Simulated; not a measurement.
All numbers below come from DFT PBE, scalar-relativistic, plane waves, PAW. Settings: cutoff 420 eV, Γ-centred meshes spaced at most about 0.3 Å⁻¹, and about 0.25 Å⁻¹ or finer for metals (2π included), Gaussian smearing. No spin polarisation.

Each guess is relaxed in cell and atoms at zero pressure, on a coarse mesh first where it starts far from rest and then on a converged one. The steps can't lower the symmetry of the start, but it can rise. Energies are static (0 K, no zero-point motion).

Two unrelaxed guesses for GaSb₃:

A.

```cif
data_structure
_symmetry_space_group_name_H-M 'Cmmm'
_symmetry_Int_Tables_number 65
_cell_length_a 6.2875
_cell_length_b 6.4276
_cell_length_c 6.6203
_cell_angle_alpha 90.000
_cell_angle_beta 90.000
_cell_angle_gamma 90.000
_cell_volume 267.55
loop_
_atom_site_label
_atom_site_type_symbol
_atom_site_symmetry_multiplicity
_atom_site_Wyckoff_symbol
_atom_site_fract_x
_atom_site_fract_y
_atom_site_fract_z
_atom_site_occupancy
Ga1 Ga 2 b 0.50000 0.00000 0.00000 1
Sb1 Sb 4 j 0.50000 0.76983 0.50000 1
Sb2 Sb 2 a 0.00000 0.00000 0.00000 1
```

B.

```cif
data_structure
_symmetry_space_group_name_H-M 'Im-3m'
_symmetry_Int_Tables_number 229
_cell_length_a 6.4476
_cell_length_b 6.4476
_cell_length_c 6.4476
_cell_angle_alpha 90.000
_cell_angle_beta 90.000
_cell_angle_gamma 90.000
_cell_volume 268.03
loop_
_atom_site_label
_atom_site_type_symbol
_atom_site_symmetry_multiplicity
_atom_site_Wyckoff_symbol
_atom_site_fract_x
_atom_site_fract_y
_atom_site_fract_z
_atom_site_occupancy
Ga1 Ga 2 a 0.00000 0.00000 0.00000 1
Sb1 Sb 6 b 0.50000 0.00000 0.00000 1
```

Question: Do they relax into the same structure? If not, which is lower?

Answer: No. B ends lower, by 45 meV/atom. A: Cmmm at 33.4 Å³/atom → Cmmm at 27.0 Å³/atom; B: Im-3m at 33.5 Å³/atom → Im-3m at 27.6 Å³/atom. Counting Sb atoms around Ga (those within 1.25 times the shortest such distance or 1.15 times the sum of covalent radii), the end of A has Ga 8 and the end of B has Ga 6. The end of A holds Sb–Sb nets (shortest 3.02 Å); the end of B holds Sb–Sb bonds in all directions (shortest 3.02 Å). End of A. Conventional cell: a = 6.043 Å, b = 6.337 Å, c = 5.644 Å. Around Ga lie 8 Sb at 3.02–3.24 Å; around Sb on a site of symmetry m2m lie 6 Sb at 3.02–3.24 Å and 2 Ga at 3.24 Å; Sb on a site of symmetry mmm has 4 Ga at 3.02–3.17 Å and 4 Sb at 3.24 Å. End of B. Conventional cell: a = 6.043 Å. Ga has 6 Sb at 3.02 Å; Sb is surrounded by 2 Ga at 3.02 Å and 4 Sb at 3.02 Å.

Ends held by symmetry can be saddle points. Even the lowest of the cells shown lies +0.07 eV/atom against the elements. Spin–orbit coupling, which can matter for Sb, is left out. Some candidate types were left out of the draw beforehand, so a known form may be missing.
